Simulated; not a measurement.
**BaHgBi, a cell with some sites substituted**

```xyz
6
Lattice="5.0746 -0.1033 -0.0807 -2.6268 4.4473 0.0628 -0.1612 0.0518 10.1213" Properties=species:S:1:pos:R:3 pbc="T T T"
Hg   -0.2074    2.7253    7.6903
Hg    2.3818    1.7084    2.5164
Bi    0.0256    2.7477    2.5666
Bi    2.4096    1.7267    7.5807
Ba    2.0633    4.3833    9.8509
Ba    2.4828    4.1495    4.9322
```

Level: PBE, no spin polarisation; 420 eV; 4×4×2 (shifted by 0.5, 0.5, 0.5 steps) mesh; fermi-dirac occupations (width 0.1 eV); the program, fixed geometry.

Q: What do density and ELF say about some of the short contacts?

A: Hg–Bi at 2.58 Å: least valence density 0.53 e/Å³ and ELF 0.32 there. Ba–Hg at 3.44 Å: least valence density 0.12 e/Å³ and ELF 0.12 there. Ba–Bi at 3.51 Å: least valence density 0.12 e/Å³ and ELF 0.14 there. Both are smooth PAW fields, read partly inside the augmentation spheres.

Q: Where is the largest force?

A: The largest is on Hg2: 2.63 eV/Å, components (1.94, -1.78, -0.12). It makes 161° with the line to a nearest neighbour, Bi3 at 2.58 Å, pointing away from it.

Q: Give the Bader charges.

A: Bader charges in e: Ba +1.22, Hg -0.64 to -0.60, Bi -0.63 to -0.57. In the mean Ba gives up most and Hg takes most.

Q: What is the formation energy?

A: -0.33 eV an atom against the elements' usual phases (free molecules for gases, crystals otherwise, with no correction for O₂ or N₂), so it is bound against them; other compounds may still compete. Relaxing would lower it.

Q: Is the cell too large or too small?

A: The pressure is 4.0 GPa (compression positive), so with the atoms held at these fractions the cell would first expand; the forces are large, so a full relaxation may end otherwise. The principal stresses -0.7, 1.4, 11.2 GPa differ, so its shape would change too.

Q: Is there a gap?

A: It is a metal, with about 7.5 states/eV a cell as the mean within 0.25 eV of the Fermi level.

Origin: a cell with some sites substituted, so it need not be a known compound. Caveats: many states at the Fermi level without spin polarisation, so a magnetic state may lie lower; the k mesh is coarse if the cell is a metal; atoms or cell far from equilibrium.

Timing: the run behind this (6 atoms in its input) took 64 s (wall time) on 2 threads (processor not recorded). The program was a development build.
